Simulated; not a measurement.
# Lu: what the functional changes

Aim: hold the geometry of Lu and change the functional (LDA, PBEsol, r²SCAN), with LAPW and PAW, to see how pressure and electronic structure move.

Computed with an electronic-structure code (DFT, scalar-relativistic, functionals as named in each step, unless a step's input says otherwise).

2 further runs of the same task are left out: 1 that didn't finish, 1 set aside as unsound or not needed.

## Step 1: Starting point

The structure is cubic, space group Im-3m (No. 229). Conventional cell: a = 3.900 Å, b = 3.900 Å, c = 3.900 Å, α = 90.00°, β = 90.00°, γ = 90.00°. Lu (site symmetry m-3m) has 8 Lu at 3.38 Å as nearest neighbours.

As a file:

```
Lu
1.0
    -1.94997    1.94997    1.94997
     1.94997   -1.94997    1.94997
     1.94997    1.94997   -1.94997
Lu
1
Direct
  0.00000 0.00000 0.00000
```

## Step 2: LDA, LAPW

input.yaml

```yaml
crystal:
  lattice:
    - [-1.9499657094, 1.9499657094, 1.9499657094]
    - [1.9499657094, -1.9499657094, 1.9499657094]
    - [1.9499657094, 1.9499657094, -1.9499657094]
  atoms:
    - { symbol: Lu, position: [0.0, 0.0, 0.0] }
kpoints:
  mp_grid: { grid: [15, 15, 15] }
  band_path:
    path:
      - [0.0, 0.0, 0.0]
      - [0.5, -0.5, 0.5]
      - [0.0, 0.0, 0.5]
      - [0.0, 0.0, 0.0]
      - [0.25, 0.25, 0.25]
      - [0.5, -0.5, 0.5]
      - [0.25, 0.25, 0.25]
      - [0.0, 0.0, 0.5]
    npoints: 5
scf:
  occupations: { method: fermi_dirac, width: 0.08 }
hamiltonian:
  xc: lda
  pseudopotentials: { kind: all_electron, lapw: { basis_error: 0.0005 } }
output:
  forces: true
  stress: true
  eigenvalues: true
```

Run with:

```bash
$ dft run input.yaml --threads 1 --pin off --max-ram 2048MiB --backend cpu --events-out ev --progress --plain --runs-dir out
```

The program printed, cut to the lines that bear on the results:

```text
LAPW: plane waves up to 7.159 Å⁻¹, error target 5.0e-4 eV per atom; small_component_spin mean_spin; Lu in spheres of 1.689 Å, 35 of its electrons in bands, Dirac shells []
[...]
Pseudopotentials: kind: all_electron
Pseudopotential: Lu, LAPW, valence charge 35, Koelling and Harmon's equation, gaussian nucleus
Functional definition: SPW92
[...]
Crystal: 1 atoms, lattice volume = 29.658 Å³
Basis set: ecut = 195.2849807204117 eV, 177 PW (Γ), exchange–correlation at level 2
Bands: 22, of which v1, the nominal top of the filled ones, is band 18 counted from 1 (17 counted from 0)
Symmetry: 48 space group operations
Space group: Im-3m (ITA 229), of the structure as read, at distance tolerance 3.1e-5 Å
k-points: 120 of 3375
[...]
SCF iter   1: F=—  HF=-396003.677796 eV  |F-HF|=—  |Δ(HF+E_count)|=         —  Δρ=1.38e-2  dr2=6.32e-2  ethr=1.80e-4  ⟨swp⟩=2.8  Hψ=16806  notcnv=0
[...]
the basis was enlarged: its passes take 146.4 KiB over the memory plan, 1 of 1 planned eigensolver slots
[...]
SCF iter   8: F=-396003.601179 eV  HF=-396003.601179 eV  |F-HF|=1.59e-8  |Δ(HF+E_count)|=   1.02e-7  Δρ=1.24e-5  dr2=2.77e-8  ethr=4.60e-9  ⟨swp⟩=2.0  Hψ=8007  notcnv=0
[...]
NSCF: frozen V_eff on 36 k-points
SCF converged after 8 iterations
Free energy (F): -396003.601179 eV
[...]
E sigma→0 (E₀):  -396003.576769 eV
Entropy (-TS):   -0.048820 eV (-48.820 meV/atom)
Fermi energy:    14.530784 eV
[...]
--- Forces (eV/Å), atoms counted from 1 ---
  atom   1  Lu    -0.00000000     0.00000000     0.00000000
[...]
--- Stress (GPa, compression-positive) ---
       -5.069000       0.000000      -0.000000
        0.000000      -5.069000      -0.000000
       -0.000000      -0.000000      -5.069000
  P = ⅓ Tr σ = -5.0690 GPa (-50.690 kbar)
--- Band table (eV; the first three rows and the last of 120) ---
  k-point 0: bands = ["-172.2786", "-172.2786", "-172.2786", "-172.2693", "-172.2693", "-41.8722", "-12.3190", "-12.3190", "-12.3190", "8.4164", "9.2717", "9.2717", "9.2717", "9.3616", "9.3616", "9.3616", "9.3782", "16.5082", "16.5082", "16.5082", "18.7460", "18.7460"]
[...]
```

Wall time 16 s (1 thread of Intel Xeon Platinum 8488C (Sapphire Rapids), shared host).

In short: pressure -5.07 GPa; no gap.

## Step 3: LDA, PAW

Changes to input.yaml since step 2:

```diff
@@ -24,3 +24,3 @@
   xc: lda
-  pseudopotentials: { kind: all_electron, lapw: { basis_error: 0.0005 } }
+  pseudopotentials: { kind: paw }
 output:
@@ -29 +29,2 @@
   eigenvalues: true
+  efg: { contact_densities: true }
```

Run with:

```bash
$ dft run input.yaml --threads 1 --pin off --max-ram 2048MiB --backend cpu --events-out ev --progress --plain --runs-dir out
```

The program printed, cut to the lines that bear on the results:

```text
Lu: output.efg is read without spin–orbit coupling, which moves field gradients at and beside such atoms by some per cent and up to a factor of two; PAW files take it under magnetization.noncollinear and magnetization.spin_orbit
[...]
Pseudopotentials: kind: paw
Pseudopotential: Lu, paw, valence charge 25, recommended cutoff 420 eV (normal)
[... 1 set-up line as earlier in the session ...]
[...]
Crystal: 1 atoms, lattice volume = 29.658 Å³
Basis set: ecut = 420 eV, 603 PW (Γ)
Bands: 17, of which v1, the nominal top of the filled ones, is band 13 counted from 1 (12 counted from 0)
[... 2 set-up lines as earlier in the session ...]
k-points: 120 of 3375
[...]
SCF iter   1: F=—  HF=-14492.795720 eV  |F-HF|=—  |Δ(HF+E_count)|=         —  Δρ=3.27e-3  dr2=1.98e-3  ethr=1.77e-3  ⟨swp⟩=5.3  Hψ=11168  notcnv=0
[...]
SCF converged after 8 iterations
Free energy (F): -14492.792425 eV
[...]
E sigma→0 (E₀):  -14492.768012 eV
Entropy (-TS):   -0.048826 eV (-48.826 meV/atom)
Fermi energy:    13.276252 eV
[...]
--- Forces (eV/Å), atoms counted from 1 ---
  atom   1  Lu     0.00000000     0.00000000    -0.00000000
[...]
--- Stress (GPa, compression-positive) ---
       -5.069764      -0.000000       0.000000
        0.000000      -5.069764      -0.000000
        0.000000       0.000000      -5.069764
  P = ⅓ Tr σ = -5.0698 GPa (-50.698 kbar)
--- PAW observables at the nuclei: V_zz in 10²¹ V/m², potentials from the cell's mean, atoms counted from 1 ---
  atom   1  Lu V_zz =    -0.000000   η = 0.0000   by run symmetry: forbidden
            electrostatic potential = -13869.044751 V   contact ρ = 6938706.060093 e/Å³
--- Band table (eV; the first three rows and the last of 120) ---
  k-point 0: bands = ["-43.1312", "-13.5758", "-13.5758", "-13.5758", "7.1620", "8.0196", "8.0196", "8.0196", "8.1093", "8.1093", "8.1093", "8.1261", "15.2529", "15.2529", "15.2529", "17.4905", "17.4905"]
[...]
```

Run time: 8.8 s. Hardware: 1 thread of Intel Xeon Platinum 8488C (Sapphire Rapids), shared host.

Read from it: pressure -5.07 GPa; no gap.

## Step 4: PBEsol, LAPW

Changes to input.yaml since step 3:

```diff
@@ -23,4 +23,4 @@
 hamiltonian:
-  xc: lda
-  pseudopotentials: { kind: paw }
+  xc: pbesol
+  pseudopotentials: { kind: all_electron, lapw: { basis_error: 0.0005 } }
 output:
@@ -29,2 +29 @@
   eigenvalues: true
-  efg: { contact_densities: true }
```

Run with:

```bash
$ dft run input.yaml --threads 1 --pin off --max-ram 2048MiB --backend cpu --events-out ev --progress --plain --runs-dir out
```

The program printed, cut to the lines that bear on the results:

```text
LAPW: plane waves up to 7.154 Å⁻¹, error target 5.0e-4 eV per atom; small_component_spin mean_spin; Lu in spheres of 1.689 Å, 35 of its electrons in bands, Dirac shells []
[...]
[... 2 set-up lines as earlier in the session ...]
Functional definition: PBEsol
[...]
Crystal: 1 atoms, lattice volume = 29.658 Å³
Basis set: ecut = 194.99311349801772 eV, 177 PW (Γ), exchange–correlation at level 2
Bands: 22, of which v1, the nominal top of the filled ones, is band 18 counted from 1 (17 counted from 0)
[... 2 set-up lines as earlier in the session ...]
k-points: 120 of 3375
[...]
SCF iter   1: F=—  HF=-396122.074781 eV  |F-HF|=—  |Δ(HF+E_count)|=         —  Δρ=1.47e-2  dr2=7.11e-2  ethr=2.03e-4  ⟨swp⟩=2.8  Hψ=16775  notcnv=0
[...]
the basis was enlarged: its passes take 147.5 KiB over the memory plan, 1 of 1 planned eigensolver slots
[...]
SCF iter   8: F=-396121.993552 eV  HF=-396121.993552 eV  |F-HF|=8.44e-9  |Δ(HF+E_count)|=   1.04e-7  Δρ=1.26e-5  dr2=2.99e-8  ethr=6.04e-9  ⟨swp⟩=2.0  Hψ=7986  notcnv=0
[...]
NSCF: frozen V_eff on 36 k-points
SCF converged after 8 iterations
Free energy (F): -396121.993552 eV
[...]
E sigma→0 (E₀):  -396121.969692 eV
Entropy (-TS):   -0.047721 eV (-47.721 meV/atom)
Fermi energy:    14.696374 eV
[...]
--- Forces (eV/Å), atoms counted from 1 ---
  atom   1  Lu    -0.00000000     0.00000000    -0.00000000
[...]
--- Stress (GPa, compression-positive) ---
       -2.488874       0.000000       0.000000
        0.000000      -2.488874       0.000000
        0.000000       0.000000      -2.488874
  P = ⅓ Tr σ = -2.4889 GPa (-24.889 kbar)
--- Band table (eV; the first three rows and the last of 120) ---
[... band rows left out ...]
[...]
```

Run time: 17 s. Hardware: 1 thread of Intel Xeon Platinum 8488C (Sapphire Rapids), shared host.

This run gives: pressure -2.49 GPa; no gap.

## Step 5: PBEsol, PAW

Changes to input.yaml since step 4:

```diff
@@ -24,3 +24,3 @@
   xc: pbesol
-  pseudopotentials: { kind: all_electron, lapw: { basis_error: 0.0005 } }
+  pseudopotentials: { kind: paw }
 output:
@@ -29 +29,2 @@
   eigenvalues: true
+  efg: { contact_densities: true }
```

Run with:

```bash
$ dft run input.yaml --threads 1 --pin off --max-ram 2048MiB --backend cpu --events-out ev --progress --plain --runs-dir out
```

The program printed, cut to the lines that bear on the results:

```text
Lu: output.efg is read without spin–orbit coupling, which moves field gradients at and beside such atoms by some per cent and up to a factor of two; PAW files take it under magnetization.noncollinear and magnetization.spin_orbit
[...]
[... 3 set-up lines as earlier in the session ...]
[...]
Crystal: 1 atoms, lattice volume = 29.658 Å³
Basis set: ecut = 420 eV, 603 PW (Γ), exchange–correlation on 48×48×48 points (8 copies of the dense FFT grid, shifted against one another)
Bands: 17, of which v1, the nominal top of the filled ones, is band 13 counted from 1 (12 counted from 0)
[... 2 set-up lines as earlier in the session ...]
k-points: 120 of 3375
[...]
SCF converged after 7 iterations
Free energy (F): -14611.339455 eV
[...]
E sigma→0 (E₀):  -14611.315594 eV
Entropy (-TS):   -0.047721 eV (-47.721 meV/atom)
Fermi energy:    13.441796 eV
[...]
--- Forces (eV/Å), atoms counted from 1 ---
  atom   1  Lu     0.00000000    -0.00000000     0.00000000
[...]
--- Stress (GPa, compression-positive) ---
       -2.498379       0.000000       0.000000
       -0.000000      -2.498379       0.000000
       -0.000000       0.000000      -2.498379
  P = ⅓ Tr σ = -2.4984 GPa (-24.984 kbar)
--- PAW observables at the nuclei: V_zz in 10²¹ V/m², potentials from the cell's mean, atoms counted from 1 ---
  atom   1  Lu V_zz =    -0.000000   η = 0.0000   by run symmetry: forbidden
            electrostatic potential = -13868.819053 V   contact ρ = 6956123.704114 e/Å³
--- Band table (eV; the first three rows and the last of 120) ---
  k-point 0: bands = ["-42.9356", "-13.3792", "-13.3792", "-13.3792", "7.3159", "8.2664", "8.2664", "8.2664", "8.3569", "8.3569", "8.3569", "8.3735", "15.5152", "15.5152", "15.5152", "17.7424", "17.7424"]
[...]
```

It took 5.7 s on 1 thread of Intel Xeon Platinum 8488C (Sapphire Rapids), shared host.

This run gives: pressure -2.50 GPa; no gap.

## Step 6: r²SCAN, LAPW

Changes to input.yaml since step 5:

```diff
@@ -23,4 +23,4 @@
 hamiltonian:
-  xc: pbesol
-  pseudopotentials: { kind: paw }
+  xc: r2scan
+  pseudopotentials: { kind: all_electron, lapw: { basis_error: 0.0005 } }
 output:
@@ -29,2 +29 @@
   eigenvalues: true
-  efg: { contact_densities: true }
```

Run with:

```bash
$ dft run input.yaml --threads 1 --pin off --max-ram 2048MiB --backend cpu --events-out ev --progress --plain --runs-dir out
```

The program printed, cut to the lines that bear on the results:

```text
LAPW: plane waves up to 7.154 Å⁻¹, error target 5.0e-4 eV per atom; small_component_spin mean_spin; Lu in spheres of 1.689 Å, 35 of its electrons in bands, Dirac shells []
[...]
[... 2 set-up lines as earlier in the session ...]
Functional definition: r2SCAN
[...]
Crystal: 1 atoms, lattice volume = 29.658 Å³
Basis set: ecut = 195.00453600291863 eV, 177 PW (Γ), exchange–correlation at level 3
Bands: 22, of which v1, the nominal top of the filled ones, is band 18 counted from 1 (17 counted from 0)
[... 2 set-up lines as earlier in the session ...]
k-points: 120 of 3375
[...]
SCF iter   1: F=—  HF=-396285.268856 eV  |F-HF|=—  |Δ(HF+E_count)|=         —  Δρ=1.55e-2  dr2=7.97e-2  dr2_τ=1.59e-1  ethr=2.27e-4  ⟨swp⟩=2.8  Hψ=16761  notcnv=0
[...]
the basis was enlarged: its passes take 3.7 MiB over the memory plan, 1 of 1 planned eigensolver slots
[...]
SCF iter   9: F=-396285.336311 eV  HF=-396285.336311 eV  |F-HF|=7.45e-9  |Δ(HF+E_count)|=   3.16e-7  Δρ=6.40e-6  dr2=7.86e-9  dr2_τ=1.08e-8  ethr=2.80e-10  ⟨swp⟩=3.0  Hψ=8188  notcnv=0
[...]
NSCF: frozen V_eff on 36 k-points
SCF converged after 9 iterations
Free energy (F): -396285.336311 eV
[...]
E sigma→0 (E₀):  -396285.315253 eV
Entropy (-TS):   -0.042115 eV (-42.115 meV/atom)
Fermi energy:    14.751445 eV
[...]
--- Forces (eV/Å), atoms counted from 1 ---
  atom   1  Lu    -0.00000000    -0.00000000    -0.00000000
[...]
--- Stress (GPa, compression-positive) ---
       -0.123875      -0.000000       0.000000
       -0.000000      -0.123875       0.000000
        0.000000       0.000000      -0.123875
  P = ⅓ Tr σ = -0.1239 GPa (-1.239 kbar)
--- Band table (eV; the first three rows and the last of 120) ---
[... band rows left out ...]
[...]
```

Wall time 19 s (1 thread of Intel Xeon Platinum 8488C (Sapphire Rapids), shared host).

Read from it: pressure -0.12 GPa; no gap.

## Step 7: r²SCAN, PAW

Changes to input.yaml since step 6:

```diff
@@ -24,3 +24,3 @@
   xc: r2scan
-  pseudopotentials: { kind: all_electron, lapw: { basis_error: 0.0005 } }
+  pseudopotentials: { kind: paw }
 output:
@@ -29 +29,6 @@
   eigenvalues: true
+  efg: { contact_densities: true }
+  write_density: true
+  write_potential: true
+  elf: true
+  volumetric_format: npy
```

Run with:

```bash
$ dft run input.yaml --threads 1 --pin off --max-ram 2048MiB --backend cpu --events-out ev --progress --plain --runs-dir out
```

The program printed, cut to the lines that bear on the results:

```text
Lu: output.efg is read without spin–orbit coupling, which moves field gradients at and beside such atoms by some per cent and up to a factor of two; PAW files take it under magnetization.noncollinear and magnetization.spin_orbit
[...]
[... 1 set-up line as earlier in the session ...]
Pseudopotential: Lu, paw, valence charge 25, recommended cutoff 500 eV (meta_gga)
[... 1 set-up line as earlier in the session ...]
[...]
Crystal: 1 atoms, lattice volume = 29.658 Å³
Basis set: ecut = 500 eV, 767 PW (Γ), exchange–correlation on 100×100×100 points (64 copies of the dense FFT grid, shifted against one another)
Bands: 17, of which v1, the nominal top of the filled ones, is band 13 counted from 1 (12 counted from 0)
[... 2 set-up lines as earlier in the session ...]
k-points: 120 of 3375
[...]
SCF converged after 7 iterations
Free energy (F): -14743.605137 eV
[...]
E sigma→0 (E₀):  -14743.584083 eV
Entropy (-TS):   -0.042107 eV (-42.107 meV/atom)
Fermi energy:    13.510484 eV
[...]
--- Forces (eV/Å), atoms counted from 1 ---
  atom   1  Lu    -0.00000000     0.00000000    -0.00000000
[...]
--- Stress (GPa, compression-positive) ---
       -0.128111      -0.000000       0.000000
        0.000000      -0.128111      -0.000000
       -0.000000      -0.000000      -0.128111
  P = ⅓ Tr σ = -0.1281 GPa (-1.281 kbar)
--- PAW observables at the nuclei: V_zz in 10²¹ V/m², potentials from the cell's mean, atoms counted from 1 ---
  atom   1  Lu V_zz =    -0.000000   η = 0.0000   by run symmetry: forbidden
            electrostatic potential = -13869.770492 V   contact ρ = 6961649.317825 e/Å³
--- Band table (eV; the first three rows and the last of 120) ---
  k-point 0: bands = ["-44.5759", "-14.3702", "-14.3702", "-14.3702", "7.1379", "8.2531", "8.2531", "8.2531", "8.3447", "8.3447", "8.3447", "8.3637", "15.9632", "15.9632", "15.9632", "18.1080", "18.1080"]
[...]
```

Wall time 13 s (1 thread of Intel Xeon Platinum 8488C (Sapphire Rapids), shared host).

Read from it: pressure -0.13 GPa; no gap.

## Step 8: Comparison

| run | pressure (GPa) | SCF cycles, all passes | time |
| --- | --- | --- | --- |
| LDA, LAPW | -5.07 | 8 | 16 s |
| LDA, PAW | -5.07 | 8 | 8.8 s |
| PBEsol, LAPW | -2.49 | 8 | 17 s |
| PBEsol, PAW | -2.50 | 7 | 5.7 s |
| r²SCAN, LAPW | -0.12 | 9 | 19 s |
| r²SCAN, PAW | -0.13 | 7 | 13 s |

## Step 9: Results

| quantity | value |
| --- | --- |
| pressure, LDA (LAPW) | -5.07 GPa |
| pressure, PBEsol (LAPW) | -2.49 GPa |
| pressure, r²SCAN (LAPW) | -0.12 GPa |

**Reading.** LAPW pressures run LDA (-5.1 GPa) < PBEsol (-2.5 GPa) < r²SCAN (-0.1 GPa); a lower pressure means a smaller equilibrium volume. Over the pairs set side by side here (LDA, PBEsol, r²SCAN), PAW stays within 0.01 GPa of LAPW. Spin-orbit coupling is left out, though the cell holds Lu; in elements this heavy it can shift bands and gaps by tenths of an eV.
